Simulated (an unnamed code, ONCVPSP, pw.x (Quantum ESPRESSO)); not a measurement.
From atom to crystal: ONCV potential for Hf

ONCVPSP 4.0.1.1 (patched build) input, shortened (lines: element, Z, core and valence counts, functional; n l f; lmax; l rc ep ncon nbas qcut; lloc lpopt rc5 dvloc0; l nproj debl; icmod fcfact rcfact), LDA (Perdew-Wang 92), scalar-relativistic:

```
  Hf 72.00   10    4  -001012      upf
    1    0    2.00
    2    0    2.00
    2    1    6.00
    3    0    2.00
    3    1    6.00
    3    2   10.00
    4    0    2.00
    4    1    6.00
    4    2   10.00
    4    3   14.00
    5    0    2.00
    5    1    6.00
    5    2    2.00
    6    0    2.00
    2
    0    2.05    0.00    3    6    4.50
    1    1.90    0.00    5    9    6.60
    2    3.10    0.00    5    9    4.40
    4    5    1.80    0.00
    0    2    0.30
    1    2    2.70
    2    2    3.60
    2    0.45    1.05
```

Crystal test: fcc Hf in pw.x 7.5, no spin, 13³ k-points, Fermi–Dirac smearing 0.01 Ry, cutoffs 50/200 Ry. The reference is all-electron LAPW (unnamed code) with the same functional, mesh and smearing; V0 and B0 come from Birch–Murnaghan fits to the pressures at five volumes. Errors are pseudo minus all-electron; Δ is the rms difference of the E(V) curves that follow from these fits, minima aligned, over ±6 % about the mean V0. Mesh and smearing are coarse, so the numbers serve the comparison and aren't converged zero-temperature values; the lattice is a test structure that the element need not adopt.

All-electron: a0 = 4.367 Å (V0 = 20.82 Å³/atom), B0 = 114.6 GPa.

**Question.** How far does the potential miss the all-electron equation of state?

**Answer.** mean pressure error (GPa): -2.20; a0 (Å): 4.338; a0 error (%): -0.66; B0 error (%): -4.0; Δ (meV/atom): 10.2. The largest radius (3.10 bohr) exceeds half the bond length (2.91 bohr), so the spheres overlap, which is one possible source of error among others. This is a poor potential for the solid. Atomic configuration tests: 1 of 4 tests not solved or not reliable.

```tsv
V (Å³/atom)	P all-electron (GPa)	P pseudo (GPa)
19.718	6.82	4.00
20.237	3.42	0.94
20.756	0.36	-1.80
21.275	-2.39	-4.28
21.794	-4.85	-6.52
```

**Question.** At the middle volume, how do free energy and pressure move when the wave cutoff is lowered (ecutrho kept at four times it)?

**Answer.**

| cutoff (Ry) | shift of F (meV/atom) | shift of P (GPa) |
| --- | --- | --- |
| 22 | +349.5 | -0.24 |
| 30 | +176.2 | -4.51 |
| 40 | +13.2 | -0.99 |

The run at the middle volume (84 k-points, 7 iterations) took about 22 s on one core of a shared host (Neoverse-N1, 64 threads, 124 GiB, load 53).
